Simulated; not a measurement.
Free-standing sheet of GaP (a trial structure of the honeycomb type), cell area 13.045 Å²:

```
Ga P
1.0
     3.88110    0.00000    0.00000
    -1.94055    3.36113    0.00000
     0.00000    0.00000   28.00000
Ga P
1 1
Direct
  0.33333 0.66667 0.50706
  0.66667 0.33333 0.49294
```

Method: DFT PBE+D3(BJ), scalar-relativistic, plane waves, PAW. Settings: cutoff 420 eV, Γ-centred mesh 9×9×1 on the computed 2-atom cell, Gaussian smearing of 0.02 eV; no spin polarisation. The sheet is isolated along c (Coulomb cut-off).

In an external field along +c, atoms held, its energy changes by -15.994 meV a cell at +0.2 V/Å and by 7.202 meV at −0.2 V/Å.

(1) What dipole and polarisability along c does the sheet have?

(2) What thickness does that polarisability stand for?

(3) Predict the energy change at +0.35 V/Å.

Results:

(1) ΔE = −pF − αF²/2. The odd part gives p = −[ΔE(+F) − ΔE(−F)]/(2F) = 0.0580 e·Å a cell (0.279 D; the two faces differ). The even part gives α = −[ΔE(+F) + ΔE(−F)]/F² = 0.2198 e·Å²/V.

(2) α/(ε0·A) = 0.2198 × 180.95/13.045 = 3.05 Å. For a slab of thickness t and dielectric constant ε this equals t(1 − 1/ε), so it is the thickness over which the sheet would screen the field wholly.

(3) −p·0.35 − α·0.35²/2 = -33.76 meV; the calculation gives -33.75 meV, so the response is still linear.

Wall times with 2 atoms in the input: PBE+D3(BJ) single point (3 runs), 14 s each on one thread (processor not recorded); PBE+D3(BJ) cell relaxation, 73 s on one thread of Arm Neoverse V1. The times give a sense of scale, and aren't a controlled comparison. Some hosts were shared with other jobs. The program was a development build.
